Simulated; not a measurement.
## Pt: the change of energy above lowest point and pressure with volume per atom

Results calculated with a development build, not measured. Equation of state of a cubic crystal from periodic Kohn-Sham density functional theory without spin; pressure of the converged LAPW basis.

Cell of the first row (space group Fm-3m, No. 225):
```
Pt
1.0
      0.0000     1.9311     1.9311
      1.9311     0.0000     1.9311
      1.9311     1.9311     0.0000
Pt
1
Direct
  0.00000 0.00000 0.00000
```

Settings of every row: formula Pt; structure type fcc; functional r2SCAN; spin treatment none; k mesh 15x15x15; occupation method fermi-dirac; occupation width 0.1 eV; datasets all-electron LAPW; dirac shells Pt 4p, Pt 4d; dirac inner shells yes; nucleus point.

Limits: no spin-orbit coupling, which can matter with elements this heavy.

```csv
row,volume per atom (Å³),energy above lowest point (meV/atom),pressure (GPa)
1,14.403,53.1,19.752
2,14.873,11.87,8.728
3,15.342,0,-0.336
4,15.812,12.24,-7.769
5,16.282,?,?
```

Question: what energy above lowest point and pressure should row 5 give?

Worked fit of energy above lowest point. Take u = (V_r/V)^(2/3) − 1 with V_r = 15.107 Å³ an atom, which is twice the finite (Eulerian) strain; such expansions in the strain, on which the Birch-Murnaghan equation of state is built, carry the rest volume and the bulk modulus. The shown rows have u = 0.03233, 0.01046, -0.01024, -0.02995. Least squares give energy above lowest point = 2.629 + 582.4 × u + 30225.7 × u² meV/atom; a straight line predicts inner rows, each left out in turn, worse (root mean square 19 against 0.36 meV/atom). The rows lie off it by 0.05, -0.16, 0.17, -0.06 (root mean square 0.12 meV/atom). The withheld row has u = -0.04871, so the fit gives 2.629 + 582.4 × (-0.04871) + 30225.7 × (-0.04871)² = 45.98 meV/atom.

The calculation gave 44.23 meV/atom. The fit lies 1.75 meV/atom (4 % of the value, 3.3 % of the column's range) above it; its largest miss of a shown row is 0.17 meV/atom. This row lies beyond the range of the fit.

Worked fit of pressure. Take u = (V_r/V)^(2/3) − 1 with V_r = 15.107 Å³ an atom, which is twice the finite (Eulerian) strain; such expansions in the strain, on which the Birch-Murnaghan equation of state is built, carry the rest volume and the bulk modulus. The shown rows have u = 0.03233, 0.01046, -0.01024, -0.02995. Least squares give pressure = 3.9836 + 438.177 × u + 1530.83 × u² GPa; a straight line predicts inner rows, each left out in turn, worse (root mean square 0.94 against 0.015 GPa). The rows lie off it by 0.002, -0.006, 0.007, -0.002 (root mean square 0.0048 GPa). The pressure vanishes at u = -0.0094, or V = 15.32 Å³ an atom, and there the bulk modulus at fixed shape and fractions is B = −V dP/dV = (2/3)(1 + u) dP/du = 270 GPa. The withheld row has u = -0.04871, so the fit gives 3.9836 + 438.177 × (-0.04871) + 1530.83 × (-0.04871)² = -13.728 GPa.

The calculation gave -13.84 GPa. The fit lies 0.112 GPa (0.33 % of the column's range) above it; its largest miss of a shown row is 0.007 GPa. This row lies beyond the range of the fit.
